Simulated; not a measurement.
The calculation used DFT PBE, scalar-relativistic, plane waves, PAW. All cells share a 420 eV cutoff and Γ-centred k meshes spaced at most about 0.3 Å⁻¹ (about 0.25 or finer for metals, 2π included). Collinear spin in cells that started with moments and kept them past the coarse steps, no spin elsewhere.

Temperature and zero-point effects are left out.

Compare these two cells of Sc₄SiN, each relaxed at this level.

A. (no spin)

```yaml
crystal:
  lattice:
    - [0.00000, 4.41375, 4.41375]
    - [4.41375, 0.00000, 4.41375]
    - [4.41375, 4.41375, 0.00000]
  atoms:
    - { symbol: Sc, position: [0.13021, 0.13021, 0.13021] }
    - { symbol: Sc, position: [0.60938, 0.13021, 0.13021] }
    - { symbol: Sc, position: [0.13021, 0.13021, 0.60938] }
    - { symbol: Sc, position: [0.13021, 0.60938, 0.13021] }
    - { symbol: Si, position: [0.50000, 0.50000, 0.50000] }
    - { symbol: N, position: [0.00000, 0.00000, 0.00000] }
```

B. (site moments Sc -0.6 (×2), -0.1 (×2); N 1.5 μB)

```yaml
crystal:
  lattice:
    - [4.86387, 0.00000, 0.00000]
    - [0.00000, 4.86387, 0.00000]
    - [0.00000, 0.00000, 7.98678]
  atoms:
    - { symbol: Sc, position: [0.50000, 0.50000, 0.81740] }
    - { symbol: Sc, position: [0.50000, 0.50000, 0.18260] }
    - { symbol: Sc, position: [0.50000, 0.00000, 0.50000] }
    - { symbol: Sc, position: [0.00000, 0.50000, 0.50000] }
    - { symbol: Si, position: [0.50000, 0.50000, 0.50000] }
    - { symbol: N, position: [0.00000, 0.00000, 0.00000] }
```

Question: Which is lower in energy, and by how much?

Answer: A is lower, by 1.14 eV/atom. A has space group F-43m (No. 216), 28.7 Å³/atom and no gap on its mesh; B has space group P4/mmm (No. 123), 31.5 Å³/atom and no gap. Counting Sc or Si atoms around N (for each partner element, those within 1.25 times its shortest distance or 1.15 times the sum of covalent radii, where it is the nearest in units of that sum or under 1.3; the shortest distance is added where it is long for a bond), A has N 4 and B has N 8 from 3.7 Å. Their magnetic states differ too. The denser one is the lower, and pressure would at first widen the difference. Even the lower one lies +0.25 eV/atom against the reference forms of the elements (uncorrected), so neither is stable at this level. In A, Sc has 1 N at 1.99 Å, 3 Sc at 2.99 Å, 3 Sc at 3.25 Å and 3 Si at 3.65 Å; Si has 12 Sc at 3.65 Å; N has 4 Sc at 1.99 Å. In B, Sc on a site of symmetry 4mm has 1 Si at 2.54 Å, 1 Sc at 2.92 Å, 4 Sc at 3.51 Å and 4 N at 3.74 Å; Si is surrounded by 6 Sc at 2.43–2.54 Å; around N lie 8 Sc at 3.74 Å (long contacts); 1 more site not described. Both come from invented guesses. A third cell relaxed alike, in P4/mmm, lies 0.72 eV/atom below the lower of the two.

The magnetic state reached may not be the lowest. Cells relaxed within their symmetry can be saddle points. Some structure types and database cells were kept out of the candidates from the start, so a known form may be missing.

Run times: 3 of the runs behind this (PBE cell relaxation; inputs of 6 atoms) took 26 s to 2.4 min of wall time each, on one thread of Intel Xeon Platinum 8375C (Ice Lake). Launch command: `dft run input.yaml --threads 1 --pin off --max-ram 2560MiB --backend cpu --events-out ev --progress --plain --runs-dir out`. The hosts were shared, so the times are rough. The program was a development build.
